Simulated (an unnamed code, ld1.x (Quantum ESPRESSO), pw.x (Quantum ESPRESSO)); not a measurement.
**From atom to crystal: TM potential for palladium (Pd)**

palladium (Pd), norm-conserving Troullier–Martins (Kleinman–Bylander form), made with ld1.x (Quantum ESPRESSO) 7.5 (PBE, scalar-relativistic). Core [Kr], reference 4d9.75 5s0 5p0 (charge +0.25). Waves: 5p (bound, empty): rc 4.20 bohr; 4d (bound): rc 1.25 bohr; 5s (bound, empty): rc 2.20 bohr. Local part: the s channel. Core correction: Bessel-smoothed model core, default radius (core density twice the valence density).

Atomic tests: cutoffs needed: 70 Ry and 90 Ry (the cutoffs (Ry, on a coarse ladder) from which the occupation-weighted sum of valence levels, in a spherical-Bessel basis at the reference potential, stays within 10 and 1 mRy of its value at 400 Ry); ghost test: no extra level below or beside the all-electron valence levels (p, d, s, f tested) (spherical-Bessel basis up to 400 Ry, 20 bohr box); configuration tests: 1 of 7 tests not solved or not reliable.

Crystal test: diamond Pd in pw.x 7.5, no spin, 8³ k-points, Fermi–Dirac smearing 0.01 Ry, cutoffs 110/440 Ry. The reference is all-electron LAPW (unnamed code) with the same functional, mesh and smearing; V0 and B0 come from Birch–Murnaghan fits to the pressures at five volumes. Errors are pseudo minus all-electron; Δ is the rms difference of the E(V) curves that follow from these fits, minima aligned, over ±6 % about the mean V0. Mesh and smearing are coarse, so the numbers serve the comparison and aren't converged zero-temperature values; the lattice is a test structure that the element need not adopt.

```json
{"V (Å³/atom)": "23.270", "P all-electron (GPa)": "4.07", "P pseudo (GPa)": "12.22"}
{"V (Å³/atom)": "23.883", "P all-electron (GPa)": "1.95", "P pseudo (GPa)": "9.25"}
{"V (Å³/atom)": "24.495", "P all-electron (GPa)": "0.14", "P pseudo (GPa)": "6.69"}
{"V (Å³/atom)": "25.107", "P all-electron (GPa)": "-1.41", "P pseudo (GPa)": "4.49"}
{"V (Å³/atom)": "25.720", "P all-electron (GPa)": "-2.72", "P pseudo (GPa)": "2.61"}
```

All-electron: a0 = 5.812 Å (V0 = 24.55 Å³/atom), B0 = 66.1 GPa.

Pseudopotential: mean pressure error (GPa): +6.65. The pressure does not cross zero within the volumes sampled, so no fit is given. The largest radius (4.20 bohr) exceeds half the bond length (2.38 bohr), so the spheres overlap, which is one possible source of error among others. This is a poor potential for the solid. Atomic configuration tests: 1 of 7 tests not solved or not reliable.

At the middle volume, how do free energy and pressure move when the wave cutoff is lowered (ecutrho kept at four times it)?

| cutoff (Ry) | shift of F (meV/atom) | shift of P (GPa) |
| --- | --- | --- |
| 50 | +2044.1 | -63.06 |
| 66 | +176.9 | -8.48 |
| 88 | +1.0 | -0.04 |

The run at the middle volume (29 k-points, 9 iterations) took about 46 s on one core of a shared host (Neoverse-V2, 32 threads, 247 GiB, load 22).
